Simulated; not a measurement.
# Calculated ⁹³Nb nuclear quadrupole resonance for La3NbO7

Cell: an entry of the Crystallography Open Database (COD), ions relaxed with PBE at fixed cell.

Space group Cmcm (No. 63); a = 11.1670, b = 7.6290, c = 7.7530 Å.

```
site  Wyckoff  site symmetry       x       y       z
 La1       4a          2/m..  0.0000  0.0000  0.0000
 La3       8g            ..m  0.7266  0.7974  0.2500
  Nb       4b          2/m..  0.5000  0.0000  0.0000
  O9      16h              1  0.6249  0.8149  0.9661
 O17       4c            m2m  0.5000  0.9354  0.2500
 O19       8g            ..m  0.1304  0.0242  0.2500
```

One atom of each set is listed; the run and its k-mesh use a cell of 22 atoms with edges of 6.76, 6.76, 7.75 Å.

All values are calculated (DFT, r2SCAN, plane waves and PAW, scalar-relativistic, 500 eV cutoff, Γ-centred 4×4×3 k-points, Fermi–Dirac smearing 0.02 eV), not measured.

⁹³Nb: I = 9/2, Q = -320.0 mb (year-2017 value). Static lattice, zero field.

Question: At which frequencies do the ⁹³Nb NQR lines lie?

Answer: For I = 9/2 and η = 0 the lines are |C_Q|/24 times 1, 2, 3 and 4; η shifts the lowest up most. At large η the states mix, and weaker lines appear at sums of the main ones; lines under 5 % of the strongest are left out.

| site | atoms | V_zz (10²¹ V/m²) | C_Q (MHz) | η | line frequencies (MHz) |
| --- | --- | --- | --- | --- | --- |
| Nb | 2 | 3.99 | -30.9 | 0.81 | 2.80, 3.37, 4.07, 4.86, 6.17 |

Without spin–orbit coupling (the program notes it for Nb) the gradients can shift by some per cent, and by up to a factor of two, as the program warns. The database positions were far from equilibrium, so the relaxed structure may not be the compound's real one.

Timing: the run behind this (22 atoms in its input) needed 2.2 min on one thread of Arm Neoverse V1. The command was `dft run input.yaml --threads 1 --pin off --max-ram 3072MiB --backend cpu --events-out ev --progress --plain --runs-dir out`. The host was shared with other jobs. The program was a development build.
